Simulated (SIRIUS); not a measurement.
**PtS: single point with PBE**

The system is PtS.

```
CELL_PARAMETERS angstrom
0.00000 2.66755 2.66755
2.66755 0.00000 2.66755
2.66755 2.66755 0.00000
ATOMIC_POSITIONS crystal
Pt 0.50000 0.50000 0.50000
S 0.00000 0.00000 0.00000
```

The cell comes from a database or a generator and needn't be the stable form of this composition.

```
Program             : SIRIUS 7.10.0
Task                : single point
Functional          : PBE
Potentials or basis : PseudoDojo 0.5 PBE standard (scalar relativistic)
Cutoff              : 1152 eV
Density cutoff      : 4606 eV
k mesh              : 9 × 9 × 9
Occupations         : fermi-dirac, width 0.05 eV
Spin                : no spin polarisation
```

```yaml
Pressure: -16.3 GPa
Band_gap_on_the_k_mesh: none (metal or under the smearing width)
```

It took 68 s on 1 thread of Arm Neoverse V1, with other jobs on the host, peak memory 0.47 GiB.

The run has no spin-orbit coupling, so splittings on Pt are missing.
